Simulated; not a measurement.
Computed with an electronic-structure code, DFT PBE, scalar-relativistic, plane waves, PAW. Settings: cutoff 420 eV, Γ-centred meshes spaced at most about 0.3 Å⁻¹, and about 0.25 Å⁻¹ or finer for metals (2π included), Gaussian smearing. Spin is collinear in cells that carry moments; the others ran without spin or lost their moments.

Temperature and zero-point effects are left out.

Two forms of Hg₃PdBr₃Cl₂ were relaxed alike.

A. (parallel moments up to 0.7 μB)

Space group Pmmm (No. 47). a = 5.166 Å, b = 5.388 Å, c = 10.958 Å, α = 90.00°, β = 90.00°, γ = 90.00°
```tsv
atom	site	symmetry	x	y	z
Hg	2q	mm2	0.0000	0.0000	0.2383
Hg	1c	mmm	0.0000	0.0000	0.5000
Pd	1f	mmm	0.5000	0.5000	0.0000
Br	2t	mm2	0.5000	0.5000	0.2181
Br	1g	mmm	0.0000	0.5000	0.5000
Cl	1d	mmm	0.5000	0.0000	0.5000
Cl	1a	mmm	0.0000	0.0000	0.0000
```

B. (no moments)

Space group Pmm2 (No. 25). a = 5.437 Å, b = 10.222 Å, c = 5.475 Å, α = 90.00°, β = 90.00°, γ = 90.00°
```
atom  site  symmetry       x       y       z
  Hg    1b       mm2  0.0000  0.5000  0.4768
  Hg    1d       mm2  0.5000  0.5000  0.9568
  Hg    1c       mm2  0.5000  0.0000  0.5533
  Pd    1b       mm2  0.0000  0.5000  0.9742
  Br    2g       m..  0.0000  0.2622  0.0372
  Br    1a       mm2  0.0000  0.0000  0.9090
  Cl    2h       m..  0.5000  0.7747  0.5274
```

Question: Which placement of the atoms is lower in energy, and by how much?

Answer: B is lower, by 190 meV/atom. The two share one framework of sites and differ in which element sits where. A has space group Pmmm (No. 47), 33.9 Å³/atom and no gap on its mesh; B has space group Pmm2 (No. 25), 33.8 Å³/atom and no gap. Counting Br or Cl atoms around Hg and Pd (for each partner element, those within 1.25 times its shortest distance or 1.15 times the sum of covalent radii, where it is the nearest in units of that sum or under 1.3; a plus sign parts groups by distance over the sum of covalent radii; the shortest distance is added where it exceeds 1.18 times the sum of covalent radii; a slash parts the counts of unlike sites), A has Hg 1/4, Pd 2 and B has Hg 2/2+2 from 3.4 Å/4 from 3.7 Å, Pd 2. Their magnetic states differ too. In A, around Hg on a site of symmetry mm2 lie 1 Cl at 2.61 Å and 1 Hg at 2.87 Å; Pd is surrounded by 2 Br at 2.39 Å; Br on a site of symmetry mm2 is surrounded by 1 Pd at 2.39 Å; Cl on its first site is surrounded by 2 Hg at 2.58 Å; 3 more sites not described. In B, Hg on its first site has 2 Pd at 2.72–2.75 Å; Pd has 2 Br at 2.46 Å and 4 Hg at 2.72–2.75 Å; Br on a site of symmetry m is surrounded by 1 Pd at 2.46 Å and 1 Br at 2.77 Å; Cl is surrounded by 1 Hg at 2.31 Å; 3 more sites not described. Origin: A, invented; B, invented, then shaken at random and relaxed again.

Spin–orbit coupling, which can matter for Hg, is left out. In Pmm2 an odd number of electrons in the primitive cell allows no gap without spin; a larger cell or a magnetic state could open one. A magnetic state wasn't ruled out in cells without spin, among them Pmm2. Another magnetic order may lie lower. Cells relaxed within their symmetry can be saddle points.
